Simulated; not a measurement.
## Trial structures of HgSbS: starts and ends

All numbers below come from DFT PBE, scalar-relativistic, plane waves, PAW. All cells share a 420 eV cutoff and Γ-centred k meshes spaced at most about 0.3 Å⁻¹ (about 0.25 or finer for metals, 2π included). No spin polarisation in the final relaxations.

Each guess was relaxed in cell and atoms at zero pressure, within the symmetry of its start. These are static total energies at zero pressure. Coordination counts S atoms around Hg and Sb (those within 1.25 times the shortest such distance or 1.15 times the sum of covalent radii; the shortest distance is added where it is long for a bond).

| guess | made from | start group | V start (Å³/atom) | end group | V end (Å³/atom) | coordination at the end | gap on mesh (eV) | E over the lowest end (meV/atom) |
| --- | --- | --- | --- | --- | --- | --- | --- | --- |
| 1 | LiHPd type | P4/mmm | 24.0 | P4/mmm | 29.9 | Hg 8 from 4.0 Å, Sb 4 | 0 | 0 |
| 2 | LiHPd type | P4/mmm | 24.0 | P4/mmm | 30.6 | Hg 8 from 3.9 Å, Sb 2 | 0 | 175 |
| 3 | CeCuSn type | P6_3/mmc | 26.9 | ? | ? | ? | ? | ? |
| 4 | random cell | P4/mmm | 27.8 | P4/mmm | 29.5 | Hg 2, Sb 8 from 3.9 Å | 0 | 660 |
| 5 | YPPt type | P-6m2 | 25.7 | P-6m2 | 25.0 | Hg 6 from 3.3 Å, Sb 3 | 0 | 204 |

Guess 3 as it starts:

```
Hg Sb S
1.0
     4.77281    0.00000    0.00000
    -2.38640    4.13337    0.00000
     0.00000    0.00000    8.19074
Hg Sb S
2 2 2
Direct
  0.33333 0.66667 0.25000
  0.66667 0.33333 0.75000
  0.33333 0.66667 0.75000
  0.66667 0.33333 0.25000
  0.00000 0.00000 0.00000
  0.00000 0.00000 0.50000
```

Task: Predict the end of this guess and its energy over the lowest end.

Result: It ends in space group P6_3/mmc (No. 194), with a = 4.847 Å, c = 7.352 Å, 24.9 Å³/atom and no gap. It lies 0.47 eV/atom over the lowest end, above guess 5 and below guess 4. The shortest distance is 2.80 Å (Hg–Sb) in this end and 2.76 Å (Sb–S) in the lowest (guess 1).

```cif
data_structure
_symmetry_space_group_name_H-M 'P 1'
_symmetry_Int_Tables_number 1
_cell_length_a 4.8470
_cell_length_b 4.8470
_cell_length_c 7.3522
_cell_angle_alpha 90.000
_cell_angle_beta 90.000
_cell_angle_gamma 120.000
_cell_volume 149.59
loop_
_atom_site_label
_atom_site_type_symbol
_atom_site_fract_x
_atom_site_fract_y
_atom_site_fract_z
_atom_site_occupancy
Hg1 Hg 0.33333 0.66667 0.25000 1
Hg2 Hg 0.66667 0.33333 0.75000 1
Sb1 Sb 0.33333 0.66667 0.75000 1
Sb2 Sb 0.66667 0.33333 0.25000 1
S1 S 0.00000 0.00000 0.00000 1
S2 S 0.00000 0.00000 0.50000 1
```

The zero of energy is the elements' standard structures at the same level; no fitted shifts are applied. The references include crystalline Hg.

Task: Is the lowest end bound against the elements?

Result: Too close to call: its formation energy is −0.01 eV/atom. The formation energy is too near zero to say whether this cell lies below the elements.

These runs have no spin–orbit coupling, which can matter for Hg and Sb. In P4/mmm at 29.9 Å³/atom, P4/mmm at 30.6 Å³/atom, P-6m2, P4/mmm at 29.5 Å³/atom an odd number of electrons in the primitive cell allows no gap without spin; a larger cell or a magnetic state could open one. A magnetic state wasn't ruled out in cells without spin, among them P4/mmm at 29.5 Å³/atom. The reference form of S is held partly by dispersion forces, which this level lacks. Cells relaxed within their symmetry can be saddle points. A lower structure may well exist outside this small set. Some types were kept out of the candidates beforehand, so the set may lack a known form.

Timing: 5 of the runs behind this (PBE cell relaxation; inputs of 3 to 6 atoms) needed 52 s to 3.2 min of wall time each (median 65 s), on one thread of Arm Neoverse V2. Launch command: `dft run input.yaml --threads 1 --pin off --max-ram 2560MiB --backend cpu --events-out ev --progress --plain --runs-dir out`. The hosts were shared, and the program was a development build.
